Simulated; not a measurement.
# Is this Al7Cu stable against decomposition?

Level of theory: DFT PBE, scalar-relativistic, plane waves, PAW. All cells share a 420 eV cutoff and Γ-centred k meshes spaced at most about 0.3 Å⁻¹ (about 0.25 or finer for metals, 2π included). No spin polarisation.

The zero of energy is the elements' standard structures at the same level; no fitted shifts are applied.

Temperature and zero-point effects are left out.

The competitors are the elements and 6 reference phases of this chemical system (from databases or known types: Al2Cu, Al3Cu, Al3Cu2, Al4Cu9, AlCu, AlCu3), relaxed at the same level; other known phases may be missing.

The candidate was reached from: random cell.

```
CELL_PARAMETERS angstrom
0.00000 3.97976 3.97976
3.97976 0.00000 3.97976
3.97976 3.97976 0.00000
ATOMIC_POSITIONS crystal
Al 0.50000 0.00000 0.00000
Al 0.00000 0.50000 0.50000
Al 0.00000 0.50000 0.00000
Al 0.50000 0.00000 0.50000
Al 0.00000 0.00000 0.50000
Al 0.50000 0.50000 0.00000
Al 0.00000 0.00000 0.00000
Cu 0.50000 0.50000 0.50000
```

Question: Is it stable, and against what?

Answer: Not stable. Its formation energy is -0.015 eV/atom. The lowest competing mixture at this composition is this:

```csv
phase,space group,source,share of atoms,ΔE_f (eV/atom)
Al,-,element,0.6250,0.000
Al2Cu,Fm-3m (No. 225),Materials Project,0.3750,-0.185
```

The mixture lies at -0.069 eV/atom, and the candidate lies 54 meV/atom above it. The candidate matches no cell in the subsets of the Crystallography Open Database and the Materials Project at hand. It is metastable at best. Checks: no imaginary mode on a 2×2×2 q mesh.
